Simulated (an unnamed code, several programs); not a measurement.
BaMg2P2 (CaAl2Si2 type), relaxed with r2SCAN in the unnamed code (plane waves, PAW): the symmetry is P-3m1 (No. 164, trigonal); a = 4.368 Å, c = 7.606 Å in the conventional setting, 25.13 Å³ an atom. Ba is surrounded by 6 P at 3.29 Å; Mg is surrounded by 4 P at 2.62–2.63 Å; P is surrounded by 4 Mg at 2.62–2.63 Å and 3 Ba at 3.29 Å. The cell was then scaled with its shape and fractional coordinates held, which makes it stiffer than a relaxed compression. (Calculated; spin-unpolarised; the phase may be known or hypothetical.)

```tsv
V (Å³/atom)	E (meV/atom)
23.626	17.58
25.134	0.00
25.888	3.74
26.642	14.27
```

Task: Pass a cubic E = c₀ + c₁u + c₂u² + c₃u³, with u = V − 25.323 Å³, through these points.

Result: c₀ = 0.24, c₁ = +2.537, c₂ = 6.744, c₃ = -0.4559 (meV and Å³).

Task: Where is the minimum, and what bulk modulus follows?

Result: dE/du = 0 at u = -0.185, so V₀ = 25.14 Å³. B = V₀ d²E/dV² = 25.14 × (2c₂ + 6c₃u) = 25.14 × 13.994 = 352 meV/Å³, and 1 meV/Å³ is 0.16022 GPa: 56 GPa. A third-order Birch-Murnaghan fit to all five points gives 25.14 Å³ and 56 GPa.

Task: Predict the energy and the pressure at the withheld volume, 24.380 Å³.

Result: With u = -0.943: E ≈ 4.23 meV and P = −dE/dV ≈ +1.83 GPa. The run gives 4.18 meV and, from its stress, +1.82 GPa.

Time and hardware: 5 of the runs behind this (r2SCAN single point; inputs of 5 atoms) needed 6 to 6.5 s of wall time each (median 6.3 s), on 2 threads of Arm Neoverse V2. Launch command: `dft run input.yaml --threads 2 --pin off --max-ram 3686MiB --backend cpu --events-out ev --progress --plain --runs-dir out`. The hosts were shared with other jobs. The unnamed code was a development build.
